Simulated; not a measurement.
## A sheet of NbTeS under strain

A free-standing layer, 3 atoms in a cell of 3.488 × 3.488 Å at 120° (1H type), 3.38 Å between its outer nuclei, built from a prototype, its stability not tested in these runs. The program: PBE+D3(BJ), PAW, 420 eV, 15×15×1 mesh. It is strained by x per cent equally along both axes, atoms relaxed; y is the tensile stress along x per length. The small cell can't ripple, as a free sheet would under compression.

| x (%) | y (N/m) | vacuum level over E_F (eV) |
| --- | --- | --- |
| -4.0 | -5.07 | 5.45 |
| -2.0 | -2.46 | 5.49 |
| 0.0 | 0.00 | 5.54 |
| 2.0 | 2.13 | 5.57 |
| 4.0 | 3.90 | 5.57 |
| 7.0 | ? | ? |

Question: Fit y = c1 x + c2 x² to the other rows, give the stiffness, and predict the missing row.

Answer: Least squares on the rows shown. y = 1.126 x − 0.03684 x². The stiffness C11 + C12 is 100 c1 = 113 N/m, and the parabola would peak at x = 15 %, far outside the rows, so that is no strength. At x = 7.0 the fit asked for gives 6.08 N/m. The run gave 5.94 N/m, so the fit is 0.14 N/m too high, 1.3 % of the span of the series, against an rms of 0.04 N/m on the fitted rows. The row lies outside the fitted range. With a term in x³ added, a fit to the same known rows predicts 5.54 N/m, which misses by about as much or more on the other side: the known rows don't fix the higher terms.

In the withheld run the vacuum level lies 5.51 eV over E_F. Spin polarisation was left out, and a magnetic state may lie lower.

Wall times with 3 atoms in the input, where recorded: PBE+D3(BJ) cell relaxation, 86 s; PBE+D3(BJ) relaxation (5 runs), 83 s to 1.9 min each. They ran on one thread (processor not recorded). This isn't a like-for-like benchmark. The program was a development build.
